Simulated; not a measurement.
Method: DFT PBE, scalar-relativistic, plane waves, PAW. All cells share a 420 eV cutoff and Γ-centred k meshes spaced about 0.3 Å⁻¹ or finer (0.25 for metals, 2π included). No spin polarisation.

These are static total energies at zero pressure.

Two forms of Ca₂ZrSe₄ were relaxed alike.

A.

```yaml
crystal:
  lattice:
    - [6.82047, 0.00000, 0.00000]
    - [0.00000, 4.07375, 0.00000]
    - [-2.03386, 0.00000, 6.74731]
  atoms:
    - { symbol: Ca, position: [0.50000, 0.00000, 0.50000] }
    - { symbol: Ca, position: [0.50000, 0.50000, 0.00000] }
    - { symbol: Zr, position: [0.00000, 0.00000, 0.00000] }
    - { symbol: Se, position: [0.21911, 0.50000, 0.24033] }
    - { symbol: Se, position: [0.78089, 0.50000, 0.75967] }
    - { symbol: Se, position: [0.76214, 0.00000, 0.23482] }
    - { symbol: Se, position: [0.23786, 0.00000, 0.76518] }
```

B.

```yaml
crystal:
  lattice:
    - [4.25914, -5.85458, 0.00000]
    - [4.25914, 5.85458, 0.00000]
    - [0.00000, 0.00000, 4.00882]
  atoms:
    - { symbol: Ca, position: [0.50000, 0.00000, 0.50000] }
    - { symbol: Ca, position: [0.00000, 0.50000, 0.50000] }
    - { symbol: Zr, position: [0.00000, 0.00000, 0.00000] }
    - { symbol: Se, position: [0.76708, 0.23292, 0.00000] }
    - { symbol: Se, position: [0.22002, 0.22002, 0.50000] }
    - { symbol: Se, position: [0.77998, 0.77998, 0.50000] }
    - { symbol: Se, position: [0.23292, 0.76708, 0.00000] }
```

Question: Which arrangement of the elements on these sites is preferred, and by what margin?

Answer: B is lower, by 125 meV/atom. The two share one framework of sites and differ in which element sits where. A has space group P2/m (No. 10), 26.8 Å³/atom and a gap of 0.08 eV on its mesh; B has space group Cmmm (No. 65), 28.6 Å³/atom and a gap of 1.05 eV. Counting Se atoms around Ca and Zr (those within 1.25 times the shortest such distance or 1.15 times the sum of covalent radii), A and B both have Ca 6, Zr 6. The lower one is the more open, so pressure narrows the difference. In A, around Ca on its first site lie 6 Se at 2.94–3.02 Å; Zr has 2 Se at 2.63 Å and 4 Se at 2.79 Å; around Se on its first site lie 2 Zr at 2.79 Å and 3 Ca at 2.90–3.02 Å; 2 more sites not described. In B, Ca has 6 Se at 2.93–2.94 Å; Zr is surrounded by 6 Se at 2.73–2.74 Å; Se on a site of symmetry m2m has 1 Zr at 2.73 Å and 4 Ca at 2.93 Å; 1 more site not described. Both come from trial cells of a structure search.

Kohn–Sham gaps at this level usually fall short of measured ones. Small gaps are read on the mesh alone, and bands can cross between its points. With atoms moved at random, B came back. A had no clear such test and can be a saddle point.

Wall-clock times, where recorded: PBE cell relaxation (2 runs, 7 atoms), 2.3 to 7.7 min each on one thread; PBE phonon run, 19 min on 3 threads. They ran on Arm Neoverse V1. Launch command of the longest: `dft run input.yaml --threads 3 --pin off --max-ram 7680MiB --backend cpu --events-out ev --progress --plain --runs-dir out`. This isn't a like-for-like benchmark. The hosts were shared, so the times are rough. The program was a development build.
